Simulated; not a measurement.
All numbers below come from DFT PBE, scalar-relativistic, plane waves, PAW. Several structures of In4Ru were relaxed, and the powder pattern of one of them was computed from 10° to 70° in 2θ (λ = 1.5406 Å; lines under 1 % are left out).

Cu Kα1 powder pattern (kinematic, no thermal factors).
2θ (°) (relative intensity): 19.05 (56), 22.03 (10), 31.35 (8), 36.95 (100), 38.65 (68), 44.93 (19), 49.22 (14), 50.59 (4), 55.81 (3), 59.53 (32), 65.43 (29), 68.83 (10), 69.95 (2)

Question: Which structure gives it?
A.

Space group Pm-3m (No. 221). a = 5.204 Å, b = 5.204 Å, c = 5.204 Å, α = 90.00°, β = 90.00°, γ = 90.00°
```tsv
atom	site	symmetry	x	y	z
In	1a	m-3m	0.0000	0.0000	0.0000
In	3c	4/mm.m	0.5000	0.5000	0.0000
Ru	1b	m-3m	0.5000	0.5000	0.5000
```

B.

Space group F-43m (No. 216). a = 8.063 Å, b = 8.063 Å, c = 8.063 Å, α = 90.00°, β = 90.00°, γ = 90.00°
| atom | site | symmetry | x | y | z |
| --- | --- | --- | --- | --- | --- |
| In | 16e | .3m | 0.1249 | 0.1249 | 0.8751 |
| Ru | 4c | -43m | 0.2500 | 0.2500 | 0.2500 |

C.

Space group Im-3m (No. 229). a = 6.274 Å, b = 6.274 Å, c = 6.274 Å, α = 90.00°, β = 90.00°, γ = 90.00°
| atom | site | symmetry | x | y | z |
| --- | --- | --- | --- | --- | --- |
| In | 8c | .-3m | 0.2500 | 0.2500 | 0.2500 |
| Ru | 2a | m-3m | 0.0000 | 0.0000 | 0.0000 |

D.

Space group P-43m (No. 215). a = 5.181 Å, b = 5.181 Å, c = 5.181 Å, α = 90.00°, β = 90.00°, γ = 90.00°
| atom | site | symmetry | x | y | z |
| --- | --- | --- | --- | --- | --- |
| In | 4e | .3m | 0.2863 | 0.2863 | 0.2863 |
| Ru | 1a | -43m | 0.0000 | 0.0000 | 0.0000 |

Answer: B. Its strongest line, at 2θ = 36.95°, has d = λ/(2 sin θ) = 2.431 Å and is the (3 1 1) reflection of the conventional F-43m cell with a = 8.063 Å. The others have their strongest lines at 34.4° (A); 40.6° (C); 29.8° (D).

The cells needn't be stable.
